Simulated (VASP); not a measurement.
# SnSe₂: on-the-fly training of a machine-learned force field

SnSe₂, P-3m1 (no. 164), 24 atoms in the cell. PBE with D3(BJ), machine-learned force field (on-the-fly training); PAW potentials Sn, Se (PBE set).

Atoms in the training cell: 24; Temperature the field is meant for (K): 300; Ensemble of the training: NVT, Langevin, temperature ramp.

## Input

INCAR:
```
ALGO = Normal
EDIFF = 1E-6
ENCUT = 280
GGA = PE
IBRION = 0
ISIF = 2
ISMEAR = 0
ISYM = 0
IVDW = 12
KPAR = 4
LANGEVIN_GAMMA = 10 10
LASPH = True
LCHARG = False
LREAL = Auto
LWAVE = False
MDALGO = 3
ML_LMLFF = True
ML_MB = 1200
ML_MCONF = 600
ML_MODE = train
NCORE = 2
NELM = 80
NELMIN = 4
NSW = 3000
NWRITE = 0
POTIM = 3
PREC = Normal
RANDOM_SEED = 479217 0 0
SIGMA = 0.05
TEBEG = 150
TEEND = 390
```

KPOINTS:
```
k-points
0
Gamma
  2 2 1
```

POSCAR:
```
SnSe2
1.0
    7.622000000000      0.000000000000      0.000000000000
   -3.811000000000      6.600845627600      0.000000000000
    0.000000000000      0.000000000000     12.272000000000
Sn Se
8 16
Direct
   -0.012331806202     -0.012038084849     -0.001214284332
    0.008472910071      0.010326372679      0.500536374182
   -0.007917138310      0.492866547110      0.003660751813
    0.014108628988      0.502479398470      0.493970035867
    0.499728466909      0.014543764656      0.000991928490
    0.485984333283     -0.000760777005      0.494312780443
    0.492828351712      0.495564151770     -0.003487516485
    0.504069449757      0.499426564636      0.497118165296
    0.340329568074      0.174209839283      0.367466965264
    0.326854995354      0.157751923750      0.874653413177
    0.323277129184      0.666854737095      0.375314769845
    0.326174909883      0.657141282552      0.873562954708
    0.818583196668      0.154348165402      0.376599017597
    0.829919432832      0.177304359107      0.879003525045
    0.818843411990      0.669140248584      0.370113510621
    0.833791860003      0.667063270363      0.865778211596
    0.163666643242      0.331008267378      0.129203392431
    0.160720682977      0.340041945655      0.619126925865
    0.160238918318      0.825693647070      0.131583106041
    0.182191525122      0.855437160455      0.627638443835
    0.677139203189      0.340974925920      0.121534167849
    0.672252751163      0.345608023135      0.622561192478
    0.668056429183      0.833140417568      0.127478568250
    0.663101658150      0.831948402765      0.625685046098
```

Commands:
```
cat potpaw_PBE.64/Sn/POTCAR potpaw_PBE.64/Se/POTCAR > POTCAR
# POSCAR: the crystal's sites, moved at random by about 0.06 A along each axis
mpirun -np 8 vasp_std > vasp.out
cp ML_ABN ../ML_AB.train
```

## Result

- MD steps with a DFT calculation: 114
- MD steps: 3000
- Force error on the training data while learning (meV/Å): 19.1
- Energy error on the training data while learning (meV/atom): 0.310
- Last threshold of the force error (eV/Å): 0.0108

Errors on the training data as learning went on:

| MD step | Energy (meV/atom) | Forces (meV/Å) | Stress (kbar) |
|---|---|---|---|
| 1 | 0.573 | 53.7 | 121.78 |
| 3 | 0.016 | 63.2 | 0.02 |
| 5 | 0.031 | 35.7 | 0.03 |
| 7 | 0.052 | 24.7 | 0.05 |
| 9 | 0.037 | 22.6 | 0.06 |
| 11 | 0.048 | 21.3 | 0.09 |
| 13 | 0.052 | 20.5 | 0.15 |
| 73 | 0.110 | 13.5 | 0.28 |
| 605 | 0.137 | 15.0 | 0.41 |
| 973 | 0.205 | 15.5 | 0.44 |
| 1228 | 0.197 | 16.0 | 0.43 |
| 1692 | 0.234 | 16.7 | 0.39 |
| 2210 | 0.259 | 17.0 | 0.39 |
| 2415 | 0.257 | 17.3 | 0.38 |
| 2585 | 0.286 | 17.4 | 0.39 |
| 2827 | 0.300 | 18.3 | 0.40 |
| 2910 | 0.311 | 18.7 | 0.39 |
| 3000 | 0.310 | 19.1 | 0.39 |

DFT calculations in each fifth of the run: 28, 18, 15, 17, 36.

ML_LOGFILE:
```
ML_LOGFILE 0.2.5

* MEMORY INFORMATION ********************

Estimated memory consumption for ML force field generation (MB):

Persistent allocations for force field  :    178.6
|
|-- CMAT for basis  :     26.2
|-- SINV for basis  :      6.6
|-- FMAT for basis  :    121.4
|-- DESC for basis  :      3.1
|-- DESC product matrix  :      3.3

Persistent allocations for ab initio data     :      1.3
|
|-- Ab initio data  :      1.3
|-- Ab initio data (new)  :      0.1

Temporary allocations for sparsification  :     62.4
|
|-- SVD matrices  :     62.3

Other temporary allocations  :     19.6
|
|-- Descriptors  :      4.1
|-- Regression  :     11.0
|-- Prediction  :      4.5

Total memory consumption  :    268.5

********************

* MACHINE LEARNING SETTINGS ********************

General settings
------------------------------------------------------------
Machine learning operation mode in strings (supertag)  :         train (I) ML_MODE
Machine learning operation mode  :             0     ML_ISTART
Machine learning force field type  :        kernel     ML_TYPE
Controls the verbosity of the output at each MD step when machine learning is used  :             1     ML_OUTPUT_MODE
[... 435 lines left out ...]

Program part                                         system clock (sec)       cpu time (sec)
---------------------------------------------------|--------------------|-------------------
Setup (file I/O, parameters,...)                   |              0.799 |              0.717
Descriptor and design matrix                       |             18.288 |             17.558
Sparsification of configurations                   |              1.868 |              1.832
Regression                                         |              2.897 |              2.737
Prediction                                         |             65.780 |             64.125
---------------------------------------------------|--------------------|-------------------
TOTAL                                              |             89.633 |             86.971

********************
```

Limits: These errors are on the data that the field was fitted to, not on fresh structures.

VASP 6.6.1 took 2006 s on 8 cores (AMD EPYC 7R43 (Zen 3)), a shared host.
